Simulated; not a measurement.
Computed with an electronic-structure code, DFT PBE, scalar-relativistic, plane waves, PAW. All cells share a 420 eV cutoff and Γ-centred k meshes spaced at most about 0.3 Å⁻¹ (about 0.25 or finer for metals, 2π included). No spin polarisation in the final relaxations.

These are static total energies at zero pressure.

Compare these two cells of ZnSnN, each relaxed at this level.

A.

```yaml
crystal:
  lattice:
    - [3.63658, 0.00000, 0.00000]
    - [0.00000, 3.63658, 0.00000]
    - [0.00000, 0.00000, 7.42296]
  atoms:
    - { symbol: Zn, position: [0.00000, 0.00000, 0.00000] }
    - { symbol: Zn, position: [0.50000, 0.50000, 0.00000] }
    - { symbol: Sn, position: [0.00000, 0.50000, 0.63254] }
    - { symbol: Sn, position: [0.50000, 0.00000, 0.36746] }
    - { symbol: N, position: [0.00000, 0.50000, 0.14630] }
    - { symbol: N, position: [0.50000, 0.00000, 0.85370] }
```

B.

```yaml
crystal:
  lattice:
    - [3.87342, 0.00000, 0.00000]
    - [0.00000, 3.87342, 0.00000]
    - [0.00000, 0.00000, 3.66023]
  atoms:
    - { symbol: Zn, position: [0.50000, 0.50000, 0.50000] }
    - { symbol: Sn, position: [0.00000, 0.00000, 0.00000] }
    - { symbol: N, position: [0.50000, 0.50000, 0.00000] }
```

Question: Which would you expect to be lower, and how large is the difference?

Answer: B is lower, by 111 meV/atom. A has the matlockite type, space group P4/nmm (No. 129), 16.4 Å³/atom and no gap on its mesh; B has space group P4/mmm (No. 123), 18.3 Å³/atom and no gap. Counting N atoms around Sn and Zn (those within 1.25 times the shortest such distance or 1.15 times the sum of covalent radii; a plus sign parts nearer from farther groups; the shortest distance is added where it is long for a bond), A has Zn 4, Sn 4+1 from 3.1 Å and B has Zn 2, Sn 4 from 2.7 Å. The lower one is the more open, so pressure narrows the difference. Even the lower one lies +0.48 eV/atom against the reference forms of the elements (uncorrected), so neither is stable at this level. In A, Zn is surrounded by 4 N at 2.12 Å, 4 Zn at 2.57 Å and 4 Sn at 3.28 Å; Sn has 4 N at 3.05 Å, 4 Sn at 3.24 Å and 4 Zn at 3.28 Å; N has 4 Zn at 2.12 Å and 4 Sn at 3.05 Å. In B, Zn is surrounded by 2 N at 1.83 Å; around Sn lie 4 N at 2.74 Å; N has 2 Zn at 1.83 Å and 4 Sn at 2.74 Å. Both come from invented guesses. A third cell relaxed alike, in P2, lies 231 meV/atom below the lower of the two; the P4/mmm cell fell into it when its atoms were moved at random.

In P4/mmm an odd number of electrons in the primitive cell allows no gap without spin; a larger cell or a magnetic state could open one. Cells relaxed within their symmetry can be saddle points.

Time and hardware: 3 of the runs behind this (PBE cell relaxation; inputs of 3 to 6 atoms) took 95 s to 11 min of wall time each, on one thread of AMD EPYC (Zen 3). Launch command: `dft run input.yaml --threads 1 --pin off --max-ram 2560MiB --backend cpu --events-out ev --progress --plain --runs-dir out`. The hosts were shared with other jobs. The program was a development build.
